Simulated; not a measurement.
Theory: DFT PBE, scalar-relativistic, plane waves, PAW. All cells share a 420 eV cutoff and Γ-centred k meshes spaced at most about 0.3 Å⁻¹ (about 0.25 or finer for metals, 2π included). No spin polarisation.

These are static total energies at zero pressure.

Task: Order these relaxed structures of Sn₂GeN₂ by energy, lowest first, with the energy over the lowest of them.
A.

```
CELL_PARAMETERS angstrom
3.26111 -4.46609 0.00000
3.26111 4.46609 0.00000
0.00000 0.00000 8.88872
ATOMIC_POSITIONS crystal
Sn 0.00000 0.00000 0.23459
Sn 0.00000 0.00000 0.76541
Sn 0.20244 0.79756 0.50000
Sn 0.79756 0.20244 0.50000
Ge 0.80002 0.19998 0.00000
Ge 0.19998 0.80002 0.00000
N 0.50000 0.50000 0.30256
N 0.50000 0.50000 0.69744
N 0.50000 0.50000 0.82288
N 0.50000 0.50000 0.17712
```

B.

```
CELL_PARAMETERS angstrom
3.14695 0.00000 0.00000
-1.57347 2.72534 0.00000
0.00000 0.00000 9.85066
ATOMIC_POSITIONS crystal
Sn 0.33333 0.66667 0.31640
Sn 0.66667 0.33333 0.68360
Ge 0.00000 0.00000 0.00000
N 0.33333 0.66667 0.10242
N 0.66667 0.33333 0.89758
```

Result: B (0 meV/atom), A (182 meV/atom). Forms: B P-3m1; A Cmmm. A holds N–N pairs as short as in free N₂ molecules (shortest 1.12 Å); in B the shortest N–N distance is 2.72 Å. Both come from invented guesses. Even the lowest of the cells shown lies +0.25 eV/atom against the elements.

No dispersion correction is applied, so the spacing and binding between layers, chains or molecules are poorly described (P-3m1), and this can change margins and order among such cells. Cells relaxed within their symmetry can be saddle points. Some candidate types were left out of the draw beforehand, so a known form may be missing.
